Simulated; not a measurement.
**Band topology of RbLuS₂ with spin–orbit coupling (computed with an electronic-structure code)**

Space group R-3m (No. 166), 4 atoms in the cell of the first input below: a = 7.981 Å, b = 7.981 Å, c = 7.981 Å, α = 28.90°, β = 28.90°, γ = 28.90°.

The volume is a measured one, the structure type a prototype's, with its volume kept and shape and atoms relaxed (pressure -1.7 GPa with this functional, without spin–orbit coupling). Functional: PBEsol.

Input:

```yaml
crystal:
  lattice:
    - [1.9916308308, 1.1498685964, 7.6422695964]
    - [-1.9916308308, 1.1498685964, 7.6422695964]
    - [0.0, -2.2997371924, 7.6422695965]
  atoms:
    - { symbol: Rb, position: [0.5, 0.5, 0.5] }
    - { symbol: Lu, position: [0.0, 0.0, 0.0] }
    - { symbol: S, position: [0.2707601624, 0.2707601624, 0.2707601624] }
    - { symbol: S, position: [0.7292398376, 0.7292398376, 0.7292398376] }
basis:
  ecutwfc: 420
  ecutrho_ratio: 4
kpoints:
  mp_grid: { grid: [6, 6, 6] }
hamiltonian:
  xc: pbesol
scf:
  occupations: { method: gaussian, width: 0.05 }
output:
  forces: true
  stress: true
  eigenvalues: true
  populations: true
  hubbard: { sites: [{ species: Lu, l: f }] }
  topological_invariants: true
magnetization:
  noncollinear: true
  spin_orbit: true
```

```bash
dft run input.yaml --threads 8 --pin off --max-ram 15360MiB --backend cpu --events-out ev --progress --plain --runs-dir out
```

Time: 61 s on 8 threads of Arm Neoverse V2 (shared host), peak memory 1.3 GiB.

Without spin–orbit coupling the gap on a 10×10×10 mesh is 2.18 eV. With it, in a separate run (self-consistent on 8×8×8, bands on 12×12×12), a gap of 2.13 eV parts the filled from the empty bands (a gap on a mesh is an upper bound, as the edges may lie between its points, so gaps on unlike meshes don't measure the coupling's effect alone). The indices are those of the lowest 46 bands, and their direct separation from the next band is open.

Odd-parity bands among them at the eight time-reversal-invariant momenta (inversion centre at 0.000 0.000 0.000):

```tsv
k	odd bands
0.0 0.0 0.0	34
0.0 0.0 0.5	30
0.0 0.5 0.0	30
0.0 0.5 0.5	34
0.5 0.0 0.0	30
0.5 0.0 0.5	34
0.5 0.5 0.0	34
0.5 0.5 0.5	30
```

Problem. What are the Z2 indices by the rule of Fu and Kane?

Solution. Each Kramers pair counts once, so δ = (−1)^(odd bands / 2): −, −, −, −, −, −, −, −. The product of all eight gives ν0, the products over the planes k_i = 1/2 the weak indices: (0;000). The Wilson-loop planes give (0;000).

Problem. The cell is scaled in volume by 0.96 and 1.05 with the atoms carried along. Do the indices change?

Solution. No.

| volume ratio | pressure with spin–orbit coupling (GPa) | smallest direct separation sampled (eV) | at k | separation | Z2 |
| --- | --- | --- | --- | --- | --- |
| 0.96 | 0.4 | 2.851 | 0.00 -0.50 -0.50 | open | (0;000) |
| 1.00 | -1.8 | 2.925 | 0.00 -0.50 -0.50 | open | (0;000) |
| 1.05 | -4.0 | 2.818 | 0.00 0.00 0.00 | open | (0;000) |

Caveats: Kohn–Sham gaps are too small; Z2 indices don't see topology that rests on crystal symmetry, and an even number of inversions cancels; atoms feel forces of up to 0.21 eV/Å at volume ratio 0.96; atoms feel forces of up to 0.25 eV/Å at volume ratio 1.05.

RbLuS₂ comes out as a topologically trivial insulator, in both the strong and the weak indices, at all three volumes. The negative sign at every momentum is no sign of band inversion. The counts of 34 and 30 are just what filled shells of Rb⁺, Lu³⁺ and S²⁻ give: Rb sits half a lattice translation from the inversion centre, so its s and p states exchange parity between the two sets of momenta.

The chemistry fits this picture, with mainly S 3p states expected at the valence edge and empty cation states, largely Lu 5d, above. Spin–orbit coupling would have to overcome a separation of electronvolts to invert them. The smallest direct separation sampled lies well above the 2.13 eV gap, which suggests an indirect gap. It is largest at the middle volume and moves to the zone centre on expansion, so different states probably limit it at the two ends. Since it stays far from closing, the unchanged indices are expected.
